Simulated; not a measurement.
An ordered 8-atom cell of InGaP₂ on the zincblende lattice (Pmn2_1) at its r2SCAN geometry, run at 2 levels of theory. These are computed values for a spin-unpolarised cell that may be hypothetical; none is a measurement.

The r2SCAN input:
```yaml
crystal:
  lattice:
    - [4.0046924716, 0.0, 0.0]
    - [0.0, 8.0499577415, 0.0]
    - [0.0, 0.0, 5.673637524]
  atoms:
    - { symbol: Ga, position: [0.0, 0.6163395555, 0.0026222227] }
    - { symbol: P, position: [0.5, 0.6108829474, 0.7689540483] }
    - { symbol: Ga, position: [0.5, 0.3836604445, 0.5026222227] }
    - { symbol: P, position: [0.0, 0.3891170526, 0.2689540483] }
    - { symbol: In, position: [0.0, 0.1343154238, -9.07956e-05] }
    - { symbol: P, position: [0.5, 0.1379008084, 0.7285145246] }
    - { symbol: In, position: [0.5, 0.8656845762, 0.4999092044] }
    - { symbol: P, position: [0.0, 0.8620991916, 0.2285145246] }
kpoints:
  mp_grid: { grid: [6, 4, 4] }
  band_path:
    path:
      - [0.0, 0.0, 0.0]
      - [0.5, 0.0, 0.0]
      - [0.5, 0.5, 0.0]
      - [0.0, 0.5, 0.0]
      - [0.0, 0.0, 0.5]
      - [0.5, 0.0, 0.5]
      - [0.5, 0.5, 0.5]
      - [0.0, 0.5, 0.5]
    npoints: 1
hamiltonian:
  xc: r2scan
scf:
  occupations: { method: fixed }
  n_extra_bands: 6
output:
  forces: true
  stress: true
  eigenvalues: true
```

Main results, then, where recorded, the levels near the gap in eV from the Fermi energy (columns number the bands from 0), one row a point of the path (Γ, X, S, Y, Z, U, R, T):
```
Crystal: 8 atoms, lattice volume = 182.904 Å³
Symmetry: 4 space group operations
Space group: Pmn21 (ITA 31)
```
```
Basis set: ecut = 500 eV, 4663 PW (Γ)
k-points: 36 of 96 (time reversal used)
SCF 1 converged in 7 iterations: F = -21844.276950 eV  dr2 = 5.81e-8
Free energy (F): -21844.276950 eV
Fermi energy:    6.847472 eV
--- Forces (eV/Å), atoms counted from 1 ---
  atom   1  Ga      0.00000      0.00084      0.00041
  atom   2  P       0.00000    -0.00102    -0.00124
  atom   3  Ga      0.00000    -0.00084      0.00041
  atom   4  P       0.00000      0.00102    -0.00124
  atom   5  In      0.00000      0.00008      0.00031
  atom   6  P       0.00000      0.00095      0.00053
  atom   7  In      0.00000    -0.00008      0.00031
  atom   8  P       0.00000    -0.00095      0.00053
--- Stress (GPa, compression-positive) ---
       -0.001603       0.000000       0.000000
        0.000000      -0.008282       0.000000
        0.000000       0.000000      -0.005424
  P = ⅓ Tr σ = -0.0051 GPa (-0.051 kbar)
```
```tsv
band_33	band_34	band_35	band_36	band_37	band_38
-0.112	-0.101	0.000	1.458	1.736	2.100
-2.573	-1.216	-1.216	1.886	1.886	2.261
-2.486	-2.260	-2.260	2.842	2.842	3.219
-1.205	-0.494	-0.086	2.011	2.502	3.139
-1.116	-0.911	-0.911	1.702	1.702	2.669
-1.158	-1.125	-1.125	1.776	1.776	4.554
-1.922	-1.825	-1.825	3.375	3.375	3.575
-1.396	-1.006	-1.006	2.497	2.497	3.116
```

r2SCAN gives a direct gap of 1.46 eV at Γ.

PBE0. Against the first input these blocks differ (the band path and keys that only write files left aside):
```yaml
kpoints:
  mp_grid: { grid: [4, 2, 4] }
hamiltonian:
  xc: pbe0
```

```
Basis set: ecut = 420 eV, 3577 PW (Γ)
k-points: 18 of 32 (time reversal used)
SCF 1 stopped early in 5 iterations: F = -21786.784186 eV  dr2 = 4.83e-6
SCF 2 stopped early in 7 iterations: F = -21797.347445 eV  dr2 = 8.12e-6
hybrid outer 1: dexx = +4.698e-2 eV, tail = 9.79e-5 eV
SCF 3 converged in 6 iterations: F = -21797.346878 eV  dr2 = 1.21e-9
hybrid outer 2: dexx = +5.751e-6 eV, tail = 6.09e-8 eV, Δε = 2.32e-3 eV, ΔF = 4.59e-3 eV/Å
Free energy (F): -21797.346878 eV
Fermi energy:    6.258541 eV
--- Forces (eV/Å), atoms counted from 1 ---
  atom   1  Ga      0.00000      0.01048    -0.01007
  atom   2  P       0.00000      0.06504    -0.02124
  atom   3  Ga      0.00000    -0.01048    -0.01007
  atom   4  P       0.00000    -0.06504    -0.02124
  atom   5  In      0.00000    -0.01221    -0.01245
  atom   6  P       0.00000    -0.07307      0.04376
  atom   7  In      0.00000      0.01221    -0.01245
  atom   8  P       0.00000      0.07307      0.04376
--- Stress (GPa, compression-positive) ---
        0.171519       0.000000       0.000000
        0.000000       0.194134       0.000000
        0.000000       0.000000      -0.380981
  P = ⅓ Tr σ = -0.0051 GPa (-0.051 kbar)
```
```tsv
band_33	band_34	band_35	band_36	band_37	band_38
-0.102	-0.077	0.000	2.497	2.806	3.265
-2.727	-1.288	-1.288	2.920	2.920	3.401
-2.628	-2.382	-2.382	3.982	3.982	4.340
-1.241	-0.519	-0.096	3.153	3.686	4.250
-1.157	-0.982	-0.982	2.814	2.814	3.813
-1.220	-1.173	-1.173	2.876	2.876	5.768
-2.015	-1.926	-1.926	4.579	4.579	4.776
-1.440	-1.085	-1.085	3.669	3.669	4.257
```

With PBE0 the gap is 2.50 eV and direct, at Γ. The mean stress, 0.0 GPa, is small, and the program warns that its thresholds are loose for a hybrid's stress.

Small level splittings and stresses of the hybrids carry the error of their coarser meshes.

Totals of different functionals can't be compared.

Spin-orbit coupling is left out.

Wall time of the runs with 8 atoms in the input: r2SCAN single point, 19 s; PBE band structure, 24 s; PBE relaxation, 55 s; r2SCAN relaxation, 77 s; PBE0 single point, 2.7 min. They ran on 4 threads of Arm Neoverse V1. Launch command: `dft run input.yaml --threads 4 --pin off --max-ram 6451MiB --backend cpu --events-out ev --progress --plain --runs-dir out`. The times give a sense of scale, and aren't a controlled comparison. The hosts were shared, so the times are rough. The program was a development build.
